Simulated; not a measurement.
The calculation used DFT PBE, scalar-relativistic, plane waves, PAW. Cutoff 420 eV, Γ-centred meshes of about 0.25 Å⁻¹ or finer for metals and 0.3 Å⁻¹ for insulators (2π included), Gaussian smearing. No spin polarisation.

All energies are static (0 K, no zero-point motion).

Compare these two cells of Ga₆GeTe, each relaxed at this level.

A.

```yaml
crystal:
  lattice:
    - [6.12742, 0.00000, 0.00000]
    - [-3.06371, 5.30650, 0.00000]
    - [0.00000, 0.00000, 5.26606]
  atoms:
    - { symbol: Ga, position: [0.32919, 0.16460, 0.50000] }
    - { symbol: Ga, position: [0.83540, 0.16460, 0.50000] }
    - { symbol: Ga, position: [0.83540, 0.67081, 0.50000] }
    - { symbol: Ga, position: [0.99481, 0.49740, 0.00000] }
    - { symbol: Ga, position: [0.50260, 0.49740, 0.00000] }
    - { symbol: Ga, position: [0.50260, 0.00519, 0.00000] }
    - { symbol: Ge, position: [0.00000, 0.00000, 0.00000] }
    - { symbol: Te, position: [0.33333, 0.66667, 0.50000] }
```

B.

```yaml
crystal:
  lattice:
    - [3.32123, 1.91751, 4.53518]
    - [-3.32123, 1.91751, 4.53518]
    - [0.00000, -3.83503, 4.53518]
  atoms:
    - { symbol: Ga, position: [0.97350, 0.77482, 0.49131] }
    - { symbol: Ga, position: [0.77482, 0.49131, 0.97350] }
    - { symbol: Ga, position: [0.49131, 0.97350, 0.77482] }
    - { symbol: Ga, position: [0.22518, 0.50869, 0.02650] }
    - { symbol: Ga, position: [0.50869, 0.02650, 0.22518] }
    - { symbol: Ga, position: [0.02650, 0.22518, 0.50869] }
    - { symbol: Ge, position: [0.00000, 0.00000, 0.00000] }
    - { symbol: Te, position: [0.50000, 0.50000, 0.50000] }
```

Question: Which form is favoured at zero pressure, and by what margin per atom?

Answer: B is lower, by 27 meV/atom. A has space group P-6m2 (No. 187), 21.4 Å³/atom and no gap on its mesh; B has space group R-3 (No. 148), 21.7 Å³/atom and no gap. Counting Ga atoms around Ge and Te (those within 1.25 times the shortest such distance or 1.15 times the sum of covalent radii, 1.27 where that leaves under three; the shortest distance is added where it exceeds 1.18 times the sum of covalent radii), A has Ge 12 from 3.1 Å, Te 12 and B has Ge 6, Te 6. Even the lower one lies +0.06 eV/atom against the reference forms of the elements (uncorrected), so neither is stable at this level. Both come from trial cells of a structure search, whose lowest cell (P1, 22.0 Å³/atom) lies 32 meV/atom below the lower of the two.

For metals, differences of a few meV/atom aren't resolved. These runs have no spin–orbit coupling, which can matter for Te. With atoms moved at random, B (by 32 meV/atom) fell into a lower structure. A had no clear such test and can be a saddle point. Some types were kept out of the candidates beforehand, so the set may lack a known form.

Wall time of the runs, where recorded: PBE cell relaxation (3 runs, 8 atoms), 2.7 to 4.5 min each on 1 to 4 threads; PBE phonon run, 7.5 min on 3 threads. They ran on Arm Neoverse V2. Launch command of the longest: `dft run input.yaml --threads 3 --pin off --max-ram 7680MiB --backend cpu --events-out ev --progress --plain --runs-dir out`. This isn't a like-for-like benchmark. The hosts were shared, and the program was a development build.
